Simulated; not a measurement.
These are results of an electronic-structure code, DFT PBE, scalar-relativistic, plane waves, PAW, not measurements. Each cell gets a short relaxation within its symmetry: 420 eV, a coarse mesh through Γ, smearing of 0.2 eV, at most 16 steps to 0.08 eV/Å and 0.8 GPa. Magnetic atoms start with parallel moments. Energies are free energies per atom, good to about 0.1 eV/atom between metallic cells, end volumes are rough, and groups of ends are read at 0.1 Å.

Two unrelaxed guesses for Gd6N:

A.

Space group Fm-3m (No. 225). a = 8.979 Å, b = 8.979 Å, c = 8.979 Å, α = 90.00°, β = 90.00°, γ = 90.00°
| atom | site | symmetry | x | y | z |
| --- | --- | --- | --- | --- | --- |
| Gd | 24e | 4m.m | 0.7043 | 0.0000 | 0.0000 |
| N | 4a | m-3m | 0.0000 | 0.0000 | 0.0000 |

B.

Space group P4/mmm (No. 123). a = 4.548 Å, b = 4.548 Å, c = 9.464 Å, α = 90.00°, β = 90.00°, γ = 90.00°
```tsv
atom	site	symmetry	x	y	z
Gd	4i	2mm.	0.0000	0.5000	0.1472
Gd	1c	4/mmm	0.5000	0.5000	0.0000
Gd	1b	4/mmm	0.0000	0.0000	0.5000
N	1a	4/mmm	0.0000	0.0000	0.0000
```

Problem. Which is lower as given, and which after relaxing?

Solution. As given, B is lower by 0.42 eV/atom. Relaxed, A is lower by 0.47 eV/atom, so the order turns round. A goes from Fm-3m at 25.8 Å³/atom to Fm-3m at 34.3 Å³/atom and gains 1.42 eV/atom. B goes from P4/mmm at 28.0 Å³/atom to P4/mmm at 29.3 Å³/atom and gains 0.52 eV/atom. The closest pair in A goes from Gd–Gd at 2.59 Å to Gd–N at 2.41 Å. The closest pair in B goes from Gd–N and Gd–Gd at 2.67 Å to Gd–N and Gd–Gd at 3.08 Å. At the end: counting Gd atoms around N (those within 1.25 times the shortest such distance or 1.15 times the sum of covalent radii), A has N 6 and B has N 12. The lowest end among all the guesses of this search lies 0.55 eV/atom under the better of the two.

The 4f shell of Gd is treated without a Hubbard U, which places its levels poorly. Other magnetic orders may lie lower.

Cost: of two of the runs behind this (PBE cell relaxation; inputs of 7 atoms), the shorter needed 1.9 min of wall time and the longer 7.7 min, on one thread of Intel Xeon Platinum 8259CL (Skylake/Cascade Lake). Launch command: `dft run input.yaml --threads 1 --pin off --max-ram 2560MiB --backend cpu --events-out ev --progress --plain --runs-dir out`. The hosts were shared, so the times are rough. The program was a development build.
